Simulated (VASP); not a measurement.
# KCl: G0W0 on PBE, by k mesh and long-wave term of the screening

KCl, Pm-3m (no. 221), 2 atoms in the cell. PBE, GW; PAW potentials K_sv_GW, Cl_GW (PBE set).

| k mesh | Long-wave term of the screening | Quasiparticle gap on the mesh (eV) | Gap of the starting point on the mesh (eV) | Quasiparticle gap at the zone centre (eV) | Starting gap at the zone centre (eV) | Correction of the gap between the band edges on the mesh (eV) | Time (s) |
|---|---|---|---|---|---|---|---|
| 3 × 3 × 3 | perturbation theory (k.p) | 7.47 | 4.88 | 7.59 | 4.99 | 2.59 | 16 |
| 3 × 3 × 3 | finite differences along k (LPEAD) | 7.54 | 4.88 | 7.66 | 4.99 | 2.66 | 18 |
| 4 × 4 × 4 | perturbation theory (k.p) | 7.37 | 4.79 | 7.60 | 5.00 | 2.57 | 46 |
| 4 × 4 × 4 | finite differences along k (LPEAD) | 7.38 | 4.79 | 7.61 | 5.00 | 2.58 | 49 |
| 6 × 6 × 6 | perturbation theory (k.p) | 7.35 | 4.80 | 7.58 | 5.00 | 2.56 | 182 |
| 6 × 6 × 6 | finite differences along k (LPEAD) | 7.35 | 4.80 | 7.58 | 5.00 | 2.56 | 165 |

Limits: this is another structure than the stable one of the compound; rows 1, 2: the gaps are those between levels on the mesh, so a band edge that lies off it isn't seen; an odd mesh misses the points of the zone boundary, where band edges often lie; rows 3, 4, 5, 6: the gaps are those between levels on the mesh, so a band edge that lies off it isn't seen.

## Input of the first row

INCAR.step1:
```
SYSTEM = KCl
PREC = Accurate
ENCUT = 300
ISMEAR = 0
SIGMA = 0.05
LASPH = .True.
LREAL = .False.
GGA = PE
ALGO = Normal
EDIFF = 1E-8
NELM = 150
LWAVE = .True.
LCHARG = .False.
KPAR = 4
```

INCAR.step2, as INCAR.step1 but for:
```
- ALGO = Normal
- NELM = 150
+ ALGO = Exact
+ NELM = 1
+ ISTART = 1
+ NBANDS = 164
+ LOPTICS = .True.
```

INCAR.step3:
```
SYSTEM = KCl
PREC = Accurate
ENCUT = 300
ISMEAR = 0
SIGMA = 0.05
LASPH = .True.
LREAL = .False.
GGA = PE
ALGO = EVGW0
NBANDS = 164
NBANDSGW = 12
ENCUTGW = 130
NOMEGA = 50
PRECFOCK = Fast
ISTART = 1
LWAVE = .False.
LCHARG = .False.
NELMGW = 1
OMEGAMAX = 20
KPAR = 4
```

KPOINTS:
```
k-points
0
Gamma
  3 3 3
```

POSCAR:
```
KCl
1.0
    3.8391960000      0.0000000000      0.0000000000
    0.0000000000      3.8391960000      0.0000000000
    0.0000000000      0.0000000000      3.8391960000
K Cl
1 1
Direct
    0.0000000000      0.0000000000      0.0000000000
    0.5000000000      0.5000000000      0.5000000000
```

Commands (each step's output is kept before the next begins):
```
cat potpaw_PBE.64/K_sv_GW/POTCAR potpaw_PBE.64/Cl_GW/POTCAR > POTCAR
cp INCAR.step1 INCAR
mpirun -np 4 vasp_std > vasp.out
cp INCAR.step2 INCAR
mpirun -np 4 vasp_std > vasp.out
cp INCAR.step3 INCAR
mpirun -np 4 vasp_std > vasp.out
```

Changes of the last row against the first:
```
(step 2)
+ LPEAD = True
(KPOINTS)
-  3 3 3
+  6 6 6
```

VASP 6.6.1 took 16 s on 4 cores (Intel Xeon Platinum 8375C @ 2.90GHz (Ice Lake)), a shared host.
